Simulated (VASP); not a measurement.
Here is a VASP 6.6.1 calculation.

File INCAR:

```
SYSTEM = HfS2
ALGO = Normal
DIPOL = 0.5 0.5 0.500
EDIFF = 1E-7
ENCUT = 520
GGA = PE
IDIPOL = 3
ISIF = 2
ISMEAR = 0
IVDW = 12
LASPH = .True.
LCHARG = .True.
LDIPOL = .True.
LELF = .True.
LREAL = .False.
LVACPOTAV = .True.
LVHAR = .True.
LWAVE = .False.
NBANDS = 18
NELM = 100
PREC = Accurate
SIGMA = 0.1
```

File KPOINTS:

```
k-points
0
Gamma
  6 6 1
  0 0 0
```

Contents of POSCAR:

```
HfS2
1.0
    3.6224113667      0.0000000000      0.0000000000
   -1.8112056834      3.1371002665      0.0000000000
    0.0000000000      0.0000000000     32.0000000000
Hf S
1 2
Direct
    0.0000000000      0.0000000000      0.5000000000
    0.3333333333      0.6666666667      0.5454009100
    0.6666666667      0.3333333333      0.4545990900
```

Potentials or basis: VASP PAW PBE potentials, release 64 (Hf_pv, S).

Command:

```bash
$ cat potpaw_PBE.64/Hf_pv/POTCAR potpaw_PBE.64/S/POTCAR > POTCAR
$ mpirun -np 1 vasp_std > vasp.out
```

Question: Estimate the largest force.

Answer: 0.067 eV/Å.

Question: Predict the ionisation potential of the upper face.

Answer: 6.35 eV.

Question: Estimate the dispersion energy per atom.

Answer: -0.228 eV.

Forces on the atoms (eV/Å):
```
Hf   0.000  0.000  0.000
S    0.000  0.000 -0.067
S    0.000  0.000  0.067
```

Run time: the PBE+D3(BJ) single point behind this (3 atoms in its input) took 88 s on one MPI rank of Intel Xeon Platinum 8488C (Sapphire Rapids). The host was shared, so the time is rough.
